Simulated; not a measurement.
**TlCl polymorphs, one row open**

All numbers below come from DFT PBE, scalar-relativistic, plane waves, PAW. All cells share a 420 eV cutoff and Γ-centred k meshes spaced at most about 0.3 Å⁻¹ (2π included). No spin polarisation.

All energies are static (0 K, no zero-point motion). Rows are sorted by volume; energies count from the lowest form computed. Coordination counts Cl atoms around Tl (those within 1.25 times the shortest such distance or 1.15 times the sum of covalent radii; a plus sign parts nearer from farther groups; the shortest distance is added where it is long for a bond). The table shows 6 of 7 forms computed.

```
row                          form             source  atoms       coordination  V (Å³/atom)  gap on mesh (eV)  ΔE (meV/atom)
  1  caesium chloride type, Pm-3m                COD      2    Tl 8 from 3.4 Å         29.6              2.19             47
  2                          Cmcm           invented      8  Tl 5+2 from 3.1 Å         32.5              2.33             34
  3                          Cmcm  Materials Project      4    Tl 5 from 3.0 Å         33.6              2.79              ?
  4  tungsten carbide type, P-6m2           invented      2    Tl 6 from 3.3 Å         34.5              2.57             31
  5         rock salt type, Fm-3m  Materials Project      2    Tl 6 from 3.3 Å         34.8              2.56              0
  6                           P-1           invented      4    Tl 5 from 3.1 Å         42.4              3.35             29
```

The cell of row 3:

Space group Cmcm (No. 63). a = 4.400 Å, b = 12.912 Å, c = 4.728 Å, α = 90.00°, β = 90.00°, γ = 90.00°
| atom | site | symmetry | x | y | z |
| --- | --- | --- | --- | --- | --- |
| Tl | 4c | m2m | 0.0000 | 0.6227 | 0.7500 |
| Cl | 4c | m2m | 0.5000 | 0.6447 | 0.2500 |

**Question.** How far above the lowest form does the open row lie?

**Answer.** 18 meV/atom, which puts it above row 5 and below row 6. Counting Cl atoms around Tl, row 3 has Tl 5 from 3.0 Å and the lowest form (row 5) has Tl 6 from 3.3 Å.

The Crystallography Open Database (COD) lists a cell that the form in Pm-3m (No. 221) matches; that form lies 47 meV/atom higher at this level, which the functional's error, temperature or pressure may reverse in nature.

Weakly bound directions are ill-defined at this level, which has no dispersion term (Cmcm at 33.6 Å³/atom, Cmcm at 32.5 Å³/atom), and this can change margins and order among such cells. These runs have no spin–orbit coupling, which can matter for Tl. Kohn–Sham gaps at this level usually fall short of measured ones. The missing spin–orbit coupling can work the other way here. Cells relaxed within their symmetry can be saddle points. Some candidate types were left out of the draw beforehand, so a known form may be missing.
